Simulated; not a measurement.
# AlGaP2 (P-4m2): calculation of the elastic constants, by script

What are the elastic constants of AlGaP2 (P-4m2), and is the cell stable? The task is a calculation of the elastic constants, for AlGaP2 (P-4m2).

Program: an electronic-structure code through its Python package. Level of theory: DFT PBE, plane waves, PAW. These are calculated values, not measurements.

## (1) The structure

It takes space group P-4m2 (No. 115, tetragonal). The conventional cell has a = 3.865 Å, b = 3.865 Å, c = 5.456 Å, α = 90.00°, β = 90.00°, γ = 90.00°. Around Al (site symmetry -4m2) lie 4 P at 2.36 Å. Around Ga (site symmetry -4m2) lie 4 P at 2.37 Å. Around P (site symmetry 2mm) lie 2 Al at 2.36 Å and 2 Ga at 2.37 Å.

algap2.cif, read by the script:

```cif
data_AlGaP2
_cell_length_a 3.865492
_cell_length_b 3.865492
_cell_length_c 5.455608
_cell_angle_alpha 90.00000
_cell_angle_beta 90.00000
_cell_angle_gamma 90.00000
_symmetry_space_group_name_H-M 'P 1'
_symmetry_Int_Tables_number 1
loop_
_symmetry_equiv_pos_as_xyz
'x, y, z'
loop_
_atom_site_label
_atom_site_type_symbol
_atom_site_fract_x
_atom_site_fract_y
_atom_site_fract_z
Al1 Al    0.500000    0.500000    0.500000
Ga2 Ga    0.000000    0.000000    0.000000
P3 P    0.000000    0.500000    0.250391
P4 P    0.500000    0.000000    0.749609
```

## (2) The script

Input file algap2_elastic.py:

```python
# -*- coding: utf-8 -*-
"""Stiffness tensor and moduli of AlGaP2."""

from dataclasses import replace

import dft
from ase.io import read
import numpy as np

atoms = read("algap2.cif")
crystal = dft.Crystal.from_ase(atoms)

calculation = crystal.calculation()
calculation = calculation.occupations("fixed")
calculation = calculation.functional("PBE")
calculation = calculation.kpoints(6, 6, 4)
# first bring the cell to zero stress
rest = calculation.relax(cell=True).run().lattice
relaxed = dft.Crystal(lattice=dft.Lattice.of(rest.cell_ang))
for site in rest.sites:
    relaxed = relaxed.atom(site.symbol, site.position_frac)
calculation = replace(calculation, crystal=relaxed)
print("relaxed volume {:.3f} A^3".format(abs(np.linalg.det(rest.cell_ang))))
done = calculation.elastic(dft.ElasticMode.CLAMPED_ION).run()
elastic = done.elastic

C = np.asarray(elastic.c_gpa)
for i in range(6):
    for j in range(i, 6):
        if abs(C[i, j]) > 0.05:
            print(f"C{i + 1}{j + 1} = {C[i, j]:.1f} GPa")
print("smallest eigenvalue of C:", round(elastic.stability.min_eigenvalue_gpa, 1), "GPa; stable:", elastic.stability.stable)
# averaged moduli need a positive definite tensor
if elastic.stability.min_eigenvalue_gpa > 0:
    m = elastic.moduli
    print(f"K = {m.k_hill_gpa:.1f}, G = {m.g_hill_gpa:.1f}, E = {m.youngs_gpa:.1f} GPa, Poisson ratio {m.poisson:.3f}, K/G = {m.k_hill_gpa / m.g_hill_gpa:.2f}")
```

## (3) What the engine is handed

The package turns the script's settings into the engine's input (first run):

```yaml
crystal:
  lattice:
    - [3.865492, 0.0, 0.0]
    - [0.0, 3.865492, 0.0]
    - [0.0, 0.0, 5.455608]
  atoms:
    - { symbol: Al, position: [0.5, 0.5, 0.5] }
    - { symbol: Ga, position: [0.0, 0.0, 0.0] }
    - { symbol: P, position: [0.0, 0.5, 0.250391] }
    - { symbol: P, position: [0.5, 0.0, 0.749609] }
kpoints:
  mp_grid:
    grid: [6, 6, 4]
hamiltonian:
  xc: pbe
scf:
  occupations:
    method: fixed
relax:
  cell: {}
```

## (4) The run

Launch:

```
$ python algap2_elastic.py
```

Log:

```text
DeckWarning: basis.ecutwfc = 420 eV, auto-derived from the records' recommended cutoffs: set by Al (normal level)
relaxed volume 83.522 A^3
C11 = 175.5 GPa
C12 = 8.0 GPa
C13 = 57.0 GPa
C22 = 175.5 GPa
C23 = 57.0 GPa
C33 = 124.9 GPa
C44 = 83.1 GPa
C55 = 83.1 GPa
C66 = 34.2 GPa
smallest eigenvalue of C: 34.2 GPa; stable: True
K = 80.0, G = 58.3, E = 140.7 GPa, Poisson ratio 0.207, K/G = 1.37
```

(Warnings from the package without file and line.)

Run time: 2 min. Hardware: 1 thread of Arm Neoverse V2, shared host; peak memory 0.54 GiB.

## (5) What changed from run to run

The engine's inputs for the other runs:

Run 2, against run 1:

```diff
@@ -3,3 +3,3 @@
-    - [3.865492, 0.0, 0.0]
-    - [0.0, 3.865492, 0.0]
-    - [0.0, 0.0, 5.455608]
+    - [3.897801203314878, 0.0, -4.8074973928705925e-33]
+    - [0.0, 3.897801203314878, 0.0]
+    - [-6.785118488545299e-33, 0.0, 5.49744808616461]
@@ -7,4 +7,4 @@
-    - { symbol: Al, position: [0.5, 0.5, 0.5] }
-    - { symbol: Ga, position: [0.0, 0.0, 0.0] }
-    - { symbol: P, position: [0.0, 0.5, 0.250391] }
-    - { symbol: P, position: [0.5, 0.0, 0.749609] }
+    - { symbol: Al, position: [0.49999999999999994, 0.49999999999999994, 0.5] }
+    - { symbol: Ga, position: [-8.719142098024423e-35, 0.0, -1.6472184286297693e-83] }
+    - { symbol: P, position: [6.227958641446026e-35, 0.49999999999999994, 0.251200938718245] }
+    - { symbol: P, position: [0.49999999999999994, 0.0, 0.7487990612817549] }
@@ -19,2 +19,2 @@
-relax:
-  cell: {}
+elastic:
+  mode: clamped_ion
```

Lines on the test bed's own set-up are left out of the output.

A comment line of the script is reworded here; the code is as run.

## (6) What each run gave

One row for each of the 2 runs:

| run | kind of run | energy from run 2 (meV/atom) | final volume (Å³/atom) | pressure (GPa) | gap on the mesh (eV) | SCF cycles in all | CPU time (s) |
| --- | --- | --- | --- | --- | --- | --- | --- |
| 1 | relaxation | 0.01 | 20.88 | 0.03 | 1.67 | 23 | 14 |
| 2 | elastic constants | 0.00 | 20.88 | 0.03 | 1.67 | 123 | 100 |

## (7) The relaxation of run 1, step by step

The steps of the relaxation:

| step | E - E(step 1) (eV/cell) | largest force component (eV/Å) | pressure (GPa) | volume (Å³) |
| --- | --- | --- | --- | --- |
| 1 | 0.0000 | 0.0532 | 2.07 | 81.52 |
| 2 | -0.0118 | 0.0137 | 0.53 | 83.00 |
| 3 | -0.0126 | 0.0008 | 0.02 | 83.52 |
| 4 | -0.0131 | 0.0008 | 0.03 | 83.52 |

Step 1 is the start. Step 4 repeats the geometry before it on a plane-wave basis chosen anew for that cell, so its energy need not be comparable with the rows above.

|  | before | after | change |
| --- | --- | --- | --- |
| a (Å) | 3.865 | 3.898 | +0.8 % |
| b (Å) | 3.865 | 3.898 | +0.8 % |
| c (Å) | 5.456 | 5.497 | +0.8 % |
| volume (Å³/atom) | 20.38 | 20.88 | +2.5 % |
| shortest distance (Å) | 2.364 | 2.381 | +0.7 % |
| space group (0.01 Å) | P-4m2 | P-4m2 | same |

The run keeps the 8 symmetry operations of the start, so it could not have lowered the symmetry.

## (8) The elastic tensor

C in GPa, Voigt order xx yy zz yz xz xy:

```
175.5   8.0  57.0   0.0   0.0   0.0
  8.0 175.5  57.0   0.0   0.0   0.0
 57.0  57.0 124.9   0.0   0.0   0.0
  0.0   0.0   0.0  83.1   0.0   0.0
  0.0   0.0   0.0   0.0  83.1   0.0
  0.0   0.0   0.0   0.0   0.0  34.2
```

Its eigenvalues (GPa): 34.2, 68.5, 83.1, 83.1, 167.5, 240.0.

## (9) Results

| quantity | value |
| --- | --- |
| runs compared | 2 |
| moves of the relaxation of run 1 | 2 |
| energy gained in run 1 (ahead of the last change of basis) | 3.2 meV/atom |
| last largest force component of run 1 | 0.0008 eV/Å |
| relaxed conventional cell of run 1 | a = 3.898 Å, b = 3.898 Å, c = 5.497 Å, α = 90.00°, β = 90.00°, γ = 90.00° |
| space group at the end of run 1 | P-4m2 |
| bulk modulus (Hill) | 80.0 GPa |
| shear modulus (Hill) | 58.3 GPa |
| least eigenvalue of C | 34.2 GPa |

**Reading.** The dearest, run 2 (elastic constants), took some 7.5 times as long as run 1 (relaxation). In run 1, the volume grew by 2.5 % over 2 moves, and the space group stayed P-4m2. All eigenvalues of C are positive, so the cell resists every small strain. The ratio K/G is 1.37, on the brittle side of Pugh's 1.75. Notes:
- A positive definite tensor excludes instabilities under uniform strain alone; phonons elsewhere in the zone can still be imaginary.
- These are clamped-ion constants: where atoms have free coordinates under strain, the relaxed-ion ones can be far smaller or negative, so this tensor doesn't settle whether the crystal is stable.
- The structure comes from a database of computed cells and needn't be a stable or known phase.
- The constants belong to the cell that was strained; where it wasn't relaxed first it may be under stress.
